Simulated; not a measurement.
## rocksalt-structured CaO

**What was measured.** A printed reference work, textbook reports, for a bulk crystal of CaO: lattice constant a 4.8105 Å.

Level of theory: DFT, PBE, scalar-relativistic, no spin polarisation; plane waves to 420 eV with PAW datasets, Γ-centred 12×12×12 mesh, 0.05 eV Gaussian smearing. The datasets are the program's generated set soft_2.

```
CELL_PARAMETERS angstrom
0.00000 2.41542 2.41542
2.41542 0.00000 2.41542
2.41542 2.41542 0.00000
ATOMIC_POSITIONS crystal
Ca 0.50000 0.50000 0.50000
O 0.00000 0.00000 0.00000
```

The compound is reported in the structure type of the start.

The geometry was relaxed with PBE and stays fixed; the gap of the first row includes a band path, the others are on their meshes. A negative pressure means that the level wants a smaller cell.

```
                       level            k-mesh  gap (eV)  P (GPa)  rough cost (core-min)
                         PBE          12×12×12      3.66      0.0                      –
PBE with spin–orbit coupling          12×12×12      3.64      0.0                   0.21
                      r²SCAN  12×12×12, 500 eV      4.20     -2.5                   0.09
                         LDA          12×12×12      3.49     -8.4                   0.04
```

Q: What do the gap and the pressure become under PBEsol (12×12×12)?

A: Gap 3.56 eV, pressure -4.2 GPa; cost about 2.3 core-seconds.

Q: And under HSE06 (6×6×6): gap, pressure?

A: Gap 5.31 eV, pressure -2.2 GPa; cost about 17 core-seconds.

**Why the levels differ.**

To first order a pressure P at this geometry moves the equilibrium volume by ΔV/V ≈ P/B0, with B0 = 105 GPa from PBE's equation of state: r²SCAN −2.50/105.3 = −2.4 %, about 13.8 Å³/atom; PBEsol −4.22/105.3 = −4.0 %, about 13.5 Å³/atom; LDA −8.42/105.3 = −8.0 %, about 13.0 Å³/atom; HSE06 −2.24/105.3 = −2.1 %, about 13.8 Å³/atom (from 14.09). These are estimates, not relaxations, and those over 6 % overshoot where the cell shrinks, since it stiffens.

The pressures rise from LDA over PBEsol to PBE. The gradient terms favour an uneven density and so weaken the binding; PBEsol's are smaller than PBE's, and LDA has none.

Spin–orbit coupling leaves the gap on the mesh nearly as it is, so the states at the edges carry little orbital momentum on heavy atoms, or both edges shift alike.

HSE06 widens the gap from 3.66 to 5.31 eV (meshes differ): its quarter of short-range exact exchange removes part of the self-interaction that holds occupied states too high in PBE.

**Against experiment.** A measured lattice constant a of CaO is 4.8105 Å (a printed reference work, textbook); the calculated 4.831 Å misses it by +0.4 %. The calculation is for a static lattice, without zero-point motion or thermal expansion.

Semilocal functionals underestimate band gaps, commonly by a third or more.

The hybrid's mesh is coarser. The hybrid's pressure is less tightly converged. Pressures are a third of the stress tensor's trace; costs are rough, on shared cores (Arm Neoverse V1).
